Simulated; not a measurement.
The elements of this relaxed trial crystal are hidden behind letters.

```
lattice vectors (Å)
   2.9217    0.0000    0.0000
  -1.4609    2.5303    0.0000
   0.0000    0.0000    2.8472
fractional positions
X 0.0000 0.0000 0.0000
Z 0.3333 0.6667 0.5000
```

The calculation used an electronic-structure code, DFT PBE, scalar-relativistic, plane waves, PAW. The final run on the 2-atom cell used 420 eV, a Γ-centred 18×18×16 mesh, 0.10 eV smearing and no spin polarisation.

| Property | Result |
| --- | --- |
| Space group | P-6m2 (No. 187) |
| Conventional cell | a = 2.922 Å, c = 2.847 Å |
| Volume per atom | 10.52 Å³ |
| Density | 15.45 g/cm³ |
| Formation energy | −0.14 eV/atom |
| Gap on the 18×18×16 mesh of the 2-atom cell | 0 eV (a metal) |

Energies are uncorrected and count from the elements' standard states at the same level.

**Question.** X is a d-block element of period 6 and Z is a p-block element of period 2. Which elements are they?

**Answer.** X = W, Z = C, so the formula is WC, here in the tungsten carbide type. Density times volume gives a mean mass of 15.45 × 10.52/1.6605 = 97.9 u per atom, and this set has 97.9 u. Among the elements that the hints allow, noble gases aside, only these give it. Around W lie 6 C at 2.21 Å and 8 W at 2.85–2.92 Å; C is surrounded by 6 W at 2.21 Å.

These runs have no spin–orbit coupling, which can matter for W. A later test with randomly moved atoms came back to the same energy, though modes that don't fit the test's cell weren't probed.

Of two of the runs behind this (PBE cell relaxation; inputs of 2 atoms), the shorter took 45 s of wall time and the longer 62 s, on one thread of Arm Neoverse V2. Launch command: `dft run input.yaml --threads 1 --pin off --max-ram 2560MiB --backend cpu --events-out ev --progress --plain --runs-dir out`. The hosts were shared with other jobs. The program was a development build.
